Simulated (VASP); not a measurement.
VASP 6.6.1 run: YP

INCAR

```
ALGO = Normal
ISIF = 2
SIGMA = 0.02
METAGGA = R2SCAN
NSW = 0
LASPH = .TRUE.
LWAVE = .FALSE.
NBANDS = 15
ENCUT = 520
NELM = 56
EDIFF = 1E-7
LCHARG = .FALSE.
IBRION = -1
LREAL = .TRUE.
PREC = Accurate
ISMEAR = -1
```

KPOINTS

```
KPOINTS created by Atomic Simulation Environment
0
Monkhorst-Pack
10 10 10
0 0 0
```

POSCAR

```
Y  P
 1.0000000000000000
    -0.0000000000000000    2.8419402380467380    2.8419402380467380
     2.8419402380467380    0.0000000000000000    2.8419402380467380
     2.8419402380467380    2.8419402380467380   -0.0000000000000000
 Y   P
   1   1
Cartesian
 -0.0000000000000000 -0.0000000000000000 -0.0000000000000000
  2.8419402380467385  2.8419402380467385  2.8419402380467385
```

The recommended PBE PAW datasets give the neutral cell 16 valence electrons.

Command

```
mpirun -np 1 vasp_std
```

OSZICAR

```
N       E                     dE             d eps       ncg     rms          rms(c)
DAV:   1     0.252790276018E+02    0.25279E+02   -0.78806E+03  3308   0.103E+03
DAV:   2    -0.350238791893E+02   -0.60303E+02   -0.56261E+02  4339   0.201E+02
DAV:   3    -0.377654991140E+02   -0.27416E+01   -0.27070E+01  4799   0.316E+01
DAV:   4    -0.378411348872E+02   -0.75636E-01   -0.75595E-01  4002   0.537E+00
DAV:   5    -0.378427626898E+02   -0.16278E-02   -0.16277E-02  4707   0.676E-01    0.290E+01
DAV:   6    -0.330860702196E+02    0.47567E+01   -0.23072E+00  4737   0.107E+01    0.209E+01
DAV:   7    -0.331119733911E+02   -0.25903E-01   -0.12539E+00  3867   0.767E+00    0.616E+00
DAV:   8    -0.330262792445E+02    0.85694E-01   -0.32314E-01  3482   0.374E+00    0.105E+00
DAV:   9    -0.330209392883E+02    0.53400E-02   -0.21640E-02  4182   0.107E+00    0.474E-01
DAV:  10    -0.330210589569E+02   -0.11967E-03   -0.22820E-03  4493   0.289E-01    0.337E-01
DAV:  11    -0.330211694823E+02   -0.11053E-03   -0.18783E-04  3783   0.129E-01    0.456E-02
DAV:  12    -0.330211607141E+02    0.87681E-05   -0.16828E-05  4495   0.292E-02    0.315E-02
DAV:  13    -0.330211614651E+02   -0.75093E-06   -0.43667E-06  4274   0.168E-02    0.558E-03
DAV:  14    -0.330211613293E+02    0.13578E-06   -0.93244E-07  4473   0.618E-03    0.523E-03
DAV:  15    -0.330211611780E+02    0.15131E-06   -0.88622E-08  2722   0.230E-03    0.305E-03
DAV:  16    -0.330211611341E+02    0.43843E-07   -0.23605E-08  2147   0.120E-03
   1 F= -.33021161E+02 E0= -.33021009E+02  d E =-.303533E-03
```

Standard output (part)

```
POSCAR found type information on POSCAR Y P
 POSCAR found :  2 types and       2 ions
|     You have a (more or less) 'small supercell' and for smaller cells       |
|     it is recommended to use the reciprocal-space projection scheme!        |
|     The real-space optimization is not efficient for small cells and it     |
|     is also less accurate ...                                               |
|     Therefore, set LREAL=.FALSE. in the INCAR file.                         |
|     The real-space projection scheme for the treatment of the non-local     |
|     real-space optimization of all non-local projectors! BE WARNED that     |
|     a calculation using the real-space projection scheme together with      |
|     non-local projectors which were not real-space optimized (according     |
|     to the plane-wave cutoff used in this calculation) might give more      |
|     or less inaccurate results. I hope you know what you are doing.         |
 LDA part: xc-table for (None), standard interpolation
 POSCAR, INCAR and KPOINTS ok, starting setup
 WAVECAR not read
 entering main loop
```

From OUTCAR

```
k-points           NKPTS =    110   k-points in BZ     NKDIM =    110   number of bands    NBANDS=     15

   NELECT =      16.0000    total number of electrons

   dimension x,y,z NGX =    30 NGY =   30 NGZ =   30
   dimension x,y,z NGXF=    60 NGYF=   60 NGZF=   60

  energy-cutoff  :      520.00
  volume of cell :       45.91
      direct lattice vectors                 reciprocal lattice vectors
     0.000000000  2.841940238  2.841940238    -0.175936142  0.175936142  0.175936142
     2.841940238  0.000000000  2.841940238     0.175936142 -0.175936142  0.175936142
     2.841940238  2.841940238  0.000000000     0.175936142  0.175936142 -0.175936142

 k-points in reciprocal lattice and weights: KPOINTS created by Atomic Simulation Env
   0.05000000  0.05000000  0.05000000       0.002
   0.15000000  0.05000000  0.05000000       0.006
   0.25000000  0.05000000  0.05000000       0.006
   0.35000000  0.05000000  0.05000000       0.006
   0.45000000  0.05000000  0.05000000       0.006
  -0.45000000  0.05000000  0.05000000       0.006
  -0.35000000  0.05000000  0.05000000       0.006
  -0.25000000  0.05000000  0.05000000       0.006
   ...

 E-fermi :   4.4306

 k-point     1 :       0.0500    0.0500    0.0500
  band No.  band energies     occupation
      1     -39.2299      2.00000
      2     -18.4947      2.00000
      3     -18.4886      2.00000
      4     -18.4886      2.00000
      5      -6.4204      2.00000
      6       4.4516      0.51919
      7       4.5338      0.01145
      8       4.5338      0.01145
      9       6.2271      0.00000
     10       6.2271      0.00000
     11       6.2754      0.00000
     12       6.9906      0.00000
     13       6.9906      0.00000
     14       9.6538      0.00000
     15      13.4074      0.00000

 k-point     2 :       0.1500    0.0500    0.0500
  band No.  band energies     occupation
      1     -39.2277      2.00000
      2     -18.5258      2.00000
      3     -18.4962      2.00000
      4     -18.4894      2.00000
      5      -6.2568      2.00000
      6       3.5413      2.00000
      7       3.8964      2.00000
      8       4.1273      2.00000
      9       6.3540      0.00000
     10       6.5282      0.00000
     11       6.7022      0.00000
     12       7.4128      0.00000
     13       8.0201      0.00000
     14      10.3641      0.00000
     15      13.9013      0.00000

 k-point     3 :       0.2500    0.0500    0.0500
  band No.  band energies     occupation
      1     -39.2230      2.00000
      2     -18.5949      2.00000
      3     -18.5046      2.00000
      4     -18.4945      2.00000
      5      -5.8828      2.00000
      6       2.2994      2.00000
      7       3.1754      2.00000
      8       3.3736      2.00000
      9       6.8286      0.00000
     10       6.8352      0.00000
     11       7.2858      0.00000
     12       8.6595      0.00000
     13       9.4730      0.00000
     14      11.4612      0.00000
     15      14.3779      0.00000

 ...

  Total       -0.0637284     -0.0637284     -0.0637284     -0.0000000     -0.0000000     -0.0000000
  in kB       -2.2241726     -2.2241726     -2.2241726     -0.0000000     -0.0000000     -0.0000000
  external PRESSURE =      -2.2241726 kB  Pullay stress =       0.0000000 kB

 POSITION                                       TOTAL-FORCE (eV/Angst)
 -----------------------------------------------------------------------------------
      0.00000      0.00000      0.00000        -0.000000      0.000000      0.000000
      2.84194      2.84194      2.84194         0.000000     -0.000000     -0.000000
 -----------------------------------------------------------------------------------
    total drift:                               -0.000000      0.000000      0.000000

  FREE ENERGIE OF THE ION-ELECTRON SYSTEM (eV)
  ---------------------------------------------------
  free  energy   TOTEN  =       -33.0211611341 eV

  energy  without entropy=      -33.0208576013  energy(sigma->0) =      -33.02100937
```

It converged. Results: gap between bands v and c on the k mesh -0.13 eV (bands overlap: a metal); least direct gap on the k mesh 0.88 eV; pressure -0.2 GPa. Band v is the last that the valence electrons fill when counted band by band, and c is the next.

These settings aren't sound, so the numbers aren't properties of the crystal. The shifted mesh misses Γ, so a band edge there is missed.

On sound settings r²SCAN gives a gap of -0.51 eV on its mesh and a pressure of -0.1 GPa for the intended cell.

The run took about 4.7 min on one core of a shared host (Intel Xeon Platinum 8488C) and held 0.21 GiB at most.
